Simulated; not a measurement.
input.yaml

```yaml
crystal:
  lattice:
    - [-1.5078977398, 1.5078977398, 1.5078977398]
    - [1.5078977398, -1.5078977398, 1.5078977398]
    - [1.5078977398, 1.5078977398, -1.5078977398]
  atoms:
    - { symbol: V, position: [0.0, 0.0, 0.0] }
hamiltonian:
  xc: revpbe
  pseudopotentials:
    kind: paw
    paw:
      V: "pseudopotentials/V.paw"
basis:
  ecutwfc: 420
  fft_grid_basis: typed
kpoints:
  mp_grid: { grid: [24, 24, 24], shift: [0, 0, 0] }
magnetization:
  spin_polarized: false
scf:
  occupations: { method: fermi_dirac, width: 0.1 }
```

Output

```
Engine: dft, x86_64-unknown-linux-gnu
Pseudopotentials: kind: paw
Pseudopotential: V, paw, valence charge 13, recommended cutoff 420 eV (normal) 
Functional definition: revPBE
  parameter kappa = 1.245
  parameter beta = 0.06672455060314922
  exchange = pbe_x(kappa = kappa, mu = beta*pi^2/3)
  correlation = pbe_c(beta = beta)
Crystal: 1 atoms, lattice volume = 13.714 Å³
Basis set: ecut = 420 eV, 249 PW (Γ)
Bands: 11, of which v1, the nominal top of the filled ones, is band 7 counted from 1 (6 counted from 0)
Symmetry: 48 space group operations
Space group: Im-3m (ITA 229), of the structure as read, at distance tolerance 2.4e-5 Å
k-points: 413 of 13824
Non-local potential: V, projectors of the file, l = 0: 3, l = 1: 2, l = 2: 3, l = 3: 1
PAW form: soft (Blöchl's): semilocal exchange-correlation on the pseudo side does not see the compensation charge
PAW frozen core: V, regenerated for the run's functional, and the local potential with it (the file was generated under x = pbe(κ = 0.804, μ = 0.2195149727645171), c = pbe(β = 0.06672455060314922))
PAW one-centre angular grid: V, 590 points (default); XC on 64 Gauss nodes
Initial density: superposition of atomic densities (neutral atoms: chi_scale 0, normalization atom), corrected by the library's trained network
Initial wavefunctions: pseudopotential atomic-orbital guess
Functional: x = revpbe(κ = 1.245, μ = 0.2195149727645171), c = pbe(β = 0.06672455060314922)
SCF iter   1: F=—  HF=-2915.588923 eV  |F-HF|=—  |Δ(HF+E_count)|=         —  Δρ=4.32e-3  dr2=8.13e-4  ethr=1.77e-3  ⟨swp⟩=4.0  Hψ=22894  notcnv=0
SCF iter   2: F=—  HF=-2915.588974 eV  |F-HF|=—  |Δ(HF+E_count)|=   5.08e-5  Δρ=2.16e-3  dr2=2.07e-4  ethr=6.25e-6  ⟨swp⟩=1.0  Hψ=7847  notcnv=0
SCF iter   3: F=—  HF=-2915.589088 eV  |F-HF|=—  |Δ(HF+E_count)|=   1.14e-4  Δρ=1.01e-3  dr2=1.11e-4  ethr=1.59e-6  ⟨swp⟩=2.3  Hψ=5816  notcnv=0
SCF iter   4: F=—  HF=-2915.589054 eV  |F-HF|=—  |Δ(HF+E_count)|=   3.38e-5  Δρ=3.88e-5  dr2=8.69e-8  ethr=8.53e-7  ⟨swp⟩=2.8  Hψ=7202  notcnv=0
SCF iter   5: F=—  HF=-2915.589050 eV  |F-HF|=—  |Δ(HF+E_count)|=   3.42e-6  Δρ=1.82e-5  dr2=3.10e-8  ethr=6.69e-10  ⟨swp⟩=2.0  Hψ=7299  notcnv=0
SCF iter   6: F=-2915.589050 eV  HF=-2915.589050 eV  |F-HF|=1.36e-11  |Δ(HF+E_count)|=   7.16e-9  Δρ=1.50e-6  dr2=9.35e-11  ethr=2.39e-10  ⟨swp⟩=1.0  Hψ=12860  notcnv=0
SCF 1 converged in 6 iterations: F = -2915.589050 eV  dr2 = 9.35e-11
SCF converged after 6 iterations
Free energy (F): -2915.589050 eV
Harris-Foulkes:  -2915.589050 eV  (|F-HF|=1.36e-11)
Internal energy: -2915.531215 eV  (E = F + TS)
E sigma→0 (E₀):  -2915.560133 eV
Entropy (-TS):   -0.057835 eV (-57.835 meV/atom)
Fermi energy:    16.288394 eV
--- Per-component energies (eV) ---
  E_band       = -148.402764
  E_kinetic    = 335.974279
  E_local      = -905.547880  (includes V_loc(G=0)·N_el)
  E_nonlocal   = -46.503892
  E_hartree    = 415.073217
  E_xc         = -130.509326
  E_vxc        = -165.240256  (∫ρ·V_xc dr)
  E_paw        = -1115.674669  (= ΣΔE_a)
  E_vpaw       = -197.231503  (= ΣTr[D̂ρ^β])
  E_aug_tail   = 0.000272  (compensation charges beyond the density's cutoff)
  E_ewald      = -1468.305882
  E_core_change = -0.037333  (= ΣΔE_core)
  E_smearing   = -0.057835  (= −TS)
  E_closure    = 0.000000  (closes the sum)
  Σ components = -2915.589050   (vs F -2915.589050, Δ=0.00e0)
```

Run time: the run behind this needed 3.9 s (wall time) on one thread (processor not recorded). The program was a development build.
